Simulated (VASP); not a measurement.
# BP in VASP: single point with PBEsol+D4

Aim: the single point of BP with PBEsol+D4.

Program: VASP 6.6.1. These are calculated values, not measurements. Logs are shortened: lines on timing, memory, paths and dates and some standing lists are left out, and cuts for length are marked.

### Step 1. The structure

The cell holds a slab with vacuum, 2 atoms: a = 3.193 Å, b = 3.193 Å, c = 21.400 Å, α = 90.00°, β = 90.00°, γ = 120.00°.

The cell was built by a generator and needn't be a form met in nature.

### Step 2. Single point, PBEsol+D4

The input, INCAR:

```
ALGO = Fast ; DIPOL = 0.5 0.5 0.660
EDIFF = 1E-7 ; ENCUT = 520
GGA = PS ; IDIPOL = 3
ISIF = 2 ; ISMEAR = 0
IVDW = 13 ; LASPH = T
LCHARG = F ; LDIPOL = T
LREAL = F ; LWAVE = F
NBANDS = 11 ; NELM = 100
PREC = Accurate ; SIGMA = 0.04
```

The input, KPOINTS:

```
k-points
0
Gamma
  12 12 1
```

The input, POSCAR:

```
BP
1.0
    3.1925110286      0.0000000000      0.0000000000
   -1.5962555143      2.7647956526      0.0000000000
    0.0000000000      0.0000000000     21.4000000000
B P
1 1
Direct
    0.3333333333      0.6666666667      0.6599989519
    0.6666666667      0.3333333333      0.6595282823
```

Potentials or basis: VASP PAW PBE potentials, release 64 (B, P).

Launch:

```
$ cat potpaw_PBE.64/B/POTCAR potpaw_PBE.64/P/POTCAR > POTCAR
$ mpirun -np 1 vasp_std > vasp.out
```

OUTCAR:

```text
EDIFF = 1E-7
   ENCUT = 520
   GGA = PS
   ISIF = 2
   ISMEAR = 0
   IVDW = 13
   LASPH = T
   LREAL = F
   NELM = 100
   PREC = Accurate

 ion  position               nearest neighbor table
   1  0.333  0.667  0.660-   2 1.84   2 1.84   2 1.84
   2  0.667  0.333  0.660-   1 1.84   1 1.84   1 1.84

  LATTYP: Found a hexagonal cell.
 ALAT       =     3.1925110286
 C/A-ratio  =     6.7031874936

  Lattice vectors:

 A1 = (   3.1925110286,   0.0000000000,   0.0000000000)
 A2 = (  -1.5962555143,   2.7647956526,   0.0000000000)
 A3 = (   0.0000000000,   0.0000000000,  21.4000000000)

Analysis of symmetry for initial positions (statically):
=====================================================================
 Subroutine PRICEL returns:
 Original cell was already a primitive cell.

 Routine SETGRP: Setting up the symmetry group for a
 hexagonal supercell.

 Subroutine GETGRP returns: Found  6 space group operations
 (whereof  6 operations were pure point group operations)
 out of a pool of 24 trial point group operations.

The static configuration has the point symmetry C_3v.

Analysis of symmetry for dynamics (positions and initial velocities):
=====================================================================
 Subroutine PRICEL returns:
 Original cell was already a primitive cell.

 Routine SETGRP: Setting up the symmetry group for a
 hexagonal supercell.

 Subroutine GETGRP returns: Found  6 space group operations
 (whereof  6 operations were pure point group operations)
 out of a pool of 24 trial point group operations.

The dynamic configuration has the point symmetry C_3v.

 Subroutine INISYM returns: Found  6 space group operations
 (whereof  6 operations are pure point group operations),
 and found     1 'primitive' translations

----------------------------------------------------------------------------------------

                                     Primitive cell

  volume of cell :     188.8901

  direct lattice vectors                    reciprocal lattice vectors
     3.192511029  0.000000000  0.000000000     0.313233060  0.180845192  0.000000000
    -1.596255514  2.764795653  0.000000000     0.000000000  0.361690384  0.000000000
     0.000000000  0.000000000 21.400000000     0.000000000  0.000000000  0.046728972

  length of vectors
     3.192511029  3.192511029 21.400000000     0.361690384  0.361690384  0.046728972

[... 89 lines left out ...]
   ISMEAR =     0;   SIGMA  =   0.04  broadening in eV -4-tet -1-fermi 0-gaus
   EFERMI_NEDOS =   21; number of points for ismear=-14 and -15
   IALGO  =     68    algorithm
   IMIX   =      4    mixing-type and parameters
     AMIX     =   0.40;   BMIX     =  1.00
     AMIX_MAG =   1.60;   BMIX_MAG =  1.00
  volume/ion in A,a.u.               =      94.45       637.35
  Fermi-wavevector in a.u.,A,eV,Ry     =   0.570648  1.078369  4.430592  0.325639
  Thomas-Fermi vector in A             =   1.610787
   LORBIT       =      0    0 simple, 1 ext, 2 COOP (PROOUT), +10 PAW based schemes
   GGA     = PS    functional components
   LHFCALC =     F    Hartree Fock is set to
   AEXX    =    0.0000 exact exchange contribution
   IVDW    =    13    specifies the selected vdW correction
   LEPSILON=     F    determine dielectric tensor
   LRPA    =     F    only Hartree local field effects (RPA)
 non-spin polarized calculation
 RMM-DIIS sequential band-by-band and
 Gauss-broadening in eV      SIGMA  =   0.04
  energy-cutoff  :      520.00
  volume of cell :      188.89
 maximum number of plane-waves:      5136
 NGX is ok and might be reduce to    24
   NGX = 11   NGY = 11   NGZ = 79

 dipolmoment           0.000000      0.000000     -0.000000 electrons x Angstroem

 number of electron       8.0000000 magnetization

 dipolmoment           0.000000      0.000000      0.000268 electrons x Angstroem

 Free energy of the ion-electron system (eV)
  ---------------------------------------------------
  ext. energy  EPLUGINS =         0.00000000
  ---------------------------------------------------
  free energy    TOTEN  =       -12.71082364 eV

  energy without entropy =      -12.71082364  energy(sigma->0) =      -12.71082364

 E-fermi :  -3.4447     XC(G=0):  -2.0087

 val. band max:       -3.6366340000   @ k =   0.3333   0.3333   0.0000
 cond. band min:      -2.7743344589   @ k =   0.3333   0.3333   0.0000
 fundamental gap:      0.8622995411
 Fermi energy:        -3.4446715303

 k-point     1 :       0.0000    0.0000    0.0000
  band No.  band energies     occupation
      1     -17.4033      2.00000
      2      -7.8854      2.00000
      3      -5.2441      2.00000
      4      -5.2441      2.00000
      5       0.1780      0.00000
      6       1.0557      0.00000
      7       1.0557      0.00000
      8       1.3480      0.00000
      9       1.6005      0.00000
     10       2.2102      0.00000
     11       2.5043      0.00000
[... 239 lines left out ...]
 k-point    19 :       0.3333    0.3333    0.0000
  band No.  band energies     occupation
      1     -13.8941      2.00000
      2     -11.5414      2.00000
      3     -10.0117      2.00000
      4      -3.6366      2.00000
      5      -2.7743      0.00000
      6       2.6624      0.00000
      7       3.7608      0.00000
      8       4.8478      0.00000
      9       6.0989      0.00000
     10       7.1539      0.00000
     11       7.2601      0.00000

------------------------ aborting loop because EDIFF is reached ----------------------------------------

 vacuum level on the upper side and lower side of the slab       (xc-potential included)        -0.114        -0.118

  DFT-D4 for vdW energy calculation

  Edisp (eV):   -0.13972

  FORCE on cell =-STRESS in cart. coord.  units (eV):
  Direction    XX          YY          ZZ          XY          YZ          ZX
  --------------------------------------------------------------------------------------
  -------------------------------------------------------------------------------------
  Total       0.11416     0.11416    -0.01019    -0.00000     0.00000     0.00000
  in kB       0.96834     0.96834    -0.08644    -0.00000     0.00000     0.00000
  external pressure =        0.62 kB  Pullay stress =        0.00 kB

 VOLUME and BASIS-vectors are now :
 -----------------------------------------------------------------------------
  energy-cutoff  :      520.00
  volume of cell :      188.89
      direct lattice vectors                 reciprocal lattice vectors
     3.192511029  0.000000000  0.000000000     0.313233060  0.180845192  0.000000000
    -1.596255514  2.764795653  0.000000000     0.000000000  0.361690384  0.000000000
     0.000000000  0.000000000 21.400000000     0.000000000  0.000000000  0.046728972

 POSITION                                       TOTAL-FORCE (eV/Angst)
 -----------------------------------------------------------------------------------
     -0.00000      1.84320     14.12398        -0.000000      0.000000     -0.026566
      1.59626      0.92160     14.11391         0.000000      0.000000      0.026566
 -----------------------------------------------------------------------------------
    total drift:                               -0.000000      0.000000      0.000046

  FREE ENERGIE OF THE ION-ELECTRON SYSTEM (eV)
  ---------------------------------------------------
  free  energy   TOTEN  =       -12.8505390328 eV

  energy  without entropy=      -12.8505390328  energy(sigma->0) =      -12.85053903

 vacuum level on the upper side and lower side of the slab         1.433         1.428
```

OSZICAR:

```text
N       E                     dE             d eps       ncg     rms          rms(c)
DAV:   1     0.485510879842E+02    0.48551E+02   -0.24705E+03   418   0.475E+02
DAV:   2    -0.892064824059E+01   -0.57472E+02   -0.50787E+02   612   0.907E+01
DAV:   3    -0.135450873923E+02   -0.46244E+01   -0.46159E+01   583   0.344E+01
[... 16 lines left out ...]
RMM:  20    -0.127108204278E+02   -0.46098E-05   -0.15346E-07   571   0.207E-03    0.492E-04
RMM:  21    -0.127108230645E+02   -0.26367E-05   -0.99842E-08   568   0.129E-03    0.985E-04
RMM:  22    -0.127108233589E+02   -0.29446E-06   -0.22230E-08   541   0.735E-04    0.237E-04
RMM:  23    -0.127108235570E+02   -0.19811E-06   -0.35349E-09   476   0.383E-04    0.172E-04
RMM:  24    -0.127108236396E+02   -0.82543E-07   -0.23227E-09   469   0.346E-04
   1 F= -.12850539E+02 E0= -.12850539E+02  d E =-.311831E-13
```

stdout:

```text
POSCAR found type information on POSCAR B P
 POSCAR found :  2 types and       2 ions
 scaLAPACK will be used
 -----------------------------------------------------------------------------
|                                                                             |
|                                                                             |
|     You enforced a specific xc type in the INCAR file but a different       |
|     I HOPE YOU KNOW WHAT YOU ARE DOING!                                     |
|                                                                             |
 -----------------------------------------------------------------------------

 LDA part: xc-table for (Slater+PW92), standard interpolation
 POSCAR, INCAR and KPOINTS ok, starting setup
 FFT: planning ... GRIDC
 FFT: planning ... GRID_SOFT
 FFT: planning ... GRID
 WAVECAR not read
 entering main loop
```

Wall time 1.8 min (1 thread of Intel Xeon Platinum 8375C at 2.90GHz (Ice Lake), shared host); peak memory 0.28 GiB.

Results:

* Free energy: -12.8505 eV
* Largest force: 0.027 eV/Å
* Band gap on the k mesh: 0.86 eV, direct
* Dispersion energy per atom: -0.070 eV

Forces in eV/Å, atoms in the order of the input:
```
B    0.000  0.000 -0.027
P    0.000  0.000  0.027
```

Caveat: the PAW data sets were made with another functional, which shifts forces and pressure a little.
